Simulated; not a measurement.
FeBiO3 at a changed volume — ⁵⁷Fe Mössbauer parameters

Cell: a diffraction structure from the COD, relaxed with PBE at fixed cell and then changed (volume scaled by 1.06, ions relaxed).

```cif
data_FeBiO3
_symmetry_space_group_name_H-M 'R3c:H'
_symmetry_Int_Tables_number 161
_cell_length_a 5.6863
_cell_length_b 5.6863
_cell_length_c 14.1241
_cell_angle_alpha 90.000
_cell_angle_beta 90.000
_cell_angle_gamma 120.000
loop_
_atom_site_label
_atom_site_type_symbol
_atom_site_symmetry_multiplicity
_atom_site_Wyckoff_symbol
_atom_site_fract_x
_atom_site_fract_y
_atom_site_fract_z
Fe Fe 6 a 0.6667 0.3333 0.3045
Bi Bi 6 a 0.0000 0.0000 0.1921
O O 18 b 0.0156 0.4376 0.2443
```

One atom of each set is listed; the run and its k-mesh use a cell of 10 atoms with edges of 5.69, 5.69, 5.74 Å.

Method: Kohn–Sham DFT, PBE, plane waves and PAW, scalar-relativistic, collinear spin, 420 eV cutoff, Γ-centred 7×8×7 k-points, Fermi–Dirac smearing 0.02 eV. Start moments as typed (μB): 5 on each Fe, none on the rest. The program fits them to the shells of the files, so those used differ somewhat.

Isomer shifts (against α-Fe) follow from the electron density at the nucleus, δ = α(ρ − ρ₀), with α = -0.366 mm s⁻¹ a₀³ and ρ₀ = 14904.00 a₀⁻³ from a line fitted to 10 measured compounds at this level of theory (rms miss 0.11 mm/s). ΔE_Q = ½eQV_zz(1 + η²/3)^½ with Q = 0.160 b for the 14.4 keV state. B_c is the Fermi-contact field along the atom's own moment; orbital and dipolar fields are not included.

Problem. Give the isomer shift and quadrupole splitting and contact field of each Fe site.

Solution. 

```json
{"site": "Fe", "atoms": "2", "first shell": "6 O at 1.96–2.21 Å", "ρ − ρ₀ (a₀⁻³)": "-1.62", "δ (mm/s)": "0.59", "ΔE_Q (mm/s)": "0.57", "η": "0.00", "|m| (μB)": "3.50", "B_c (T)": "-33.2"}
```

The shift of Fe is typical of high-spin Fe(III).

The moments were started parallel, and the run ended with some of them reversed. With these PAW files V_zz is typically within 2 to 3 % of all-electron values, but misses above 10 % occur on Fe. The magnetic order is the one that the run reached from its start moments, not necessarily the measured one. Semilocal functionals underestimate the core's spin polarisation, so contact fields of ionic iron come out too small in magnitude.

The relaxation (6 steps) took 7.9 min of wall time (30 min of CPU time) and 3.4 GiB at its peak, on 4 threads of Intel Xeon Platinum 8488C (Sapphire Rapids) (x86_64; 8 cores open to the job, memory cap 8.0 GiB, no GPU), a shared host with a load of 0.6 a core.
